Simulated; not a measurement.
Computed with an electronic-structure code, DFT PBE, scalar-relativistic, plane waves, PAW. All cells share a 420 eV cutoff and Γ-centred k meshes spaced about 0.3 Å⁻¹ or finer (0.25 for metals, 2π included). No spin polarisation in the final relaxations.

Temperature and zero-point effects are left out. All come from trial cells, and lower structures may exist.

Question: Which of these relaxed structures of GaIr5 is the lowest in energy?
A.

```xyz
6
Lattice="4.7741 0.0000 0.0000 -2.3871 4.1345 0.0000 0.0000 0.0000 4.4296" Properties=species:S:1:pos:R:3 pbc="T T T"
Ga    0.0000    0.0000    0.0000
Ir    2.3871    1.3782    0.0000
Ir    1.6237    0.0000    2.2148
Ir    0.0000    2.7563    0.0000
Ir    1.5752    2.7283    2.2148
Ir   -0.8119    1.4062    2.2148
```

B.

```xyz
6
Lattice="1.9426 -5.8536 0.0000 1.9426 5.8536 0.0000 0.0000 0.0000 3.8400" Properties=species:S:1:pos:R:3 pbc="T T T"
Ga    0.0000    0.0000    0.0000
Ir    1.9426   -2.0057    0.0000
Ir    1.9426    2.0057    0.0000
Ir    1.9426    3.9028    1.9200
Ir    1.9426   -3.9028    1.9200
Ir    1.9426    0.0000    1.9200
```

C.

```xyz
6
Lattice="2.7633 0.0000 0.0000 0.0000 2.7633 0.0000 0.0000 0.0000 11.3656" Properties=species:S:1:pos:R:3 pbc="T T T"
Ga    1.3817    1.3817    0.0000
Ir    1.3817    1.3817    3.7687
Ir    1.3817    1.3817    7.5969
Ir    0.0000    0.0000    1.8467
Ir    0.0000    0.0000    9.5189
Ir    0.0000    0.0000    5.6828
```

Answer: C. It has Ga and Ir ordered on fcc sites, space group P4/mmm (No. 123); the next, B, with Ga and Ir ordered on fcc sites, space group Cmmm (No. 65), lies 13 meV/atom higher. Counting all near atoms (those within 1.25 times the shortest distance at each site), the lowest and the next both have Ga 12, Ir 12.

For metals, differences of a few meV/atom aren't resolved. These runs have no spin–orbit coupling, which can matter for Ir. With atoms moved at random, P4/mmm and Cmmm came back. Without a clear test, and held by symmetry: P-62m. Some structure types and database cells were kept out of the candidates from the start, so a known form may be missing.

Timing: 6 of the runs behind this (PBE cell relaxation; inputs of 6 atoms) needed 7.9 to 38 s of wall time each (median 14 s), on one thread of AMD EPYC 9R45 (Zen 5). Launch command: `dft run input.yaml --threads 1 --pin off --max-ram 2560MiB --backend cpu --events-out ev --progress --plain --runs-dir out`. The hosts were shared with other jobs. The program was a development build.
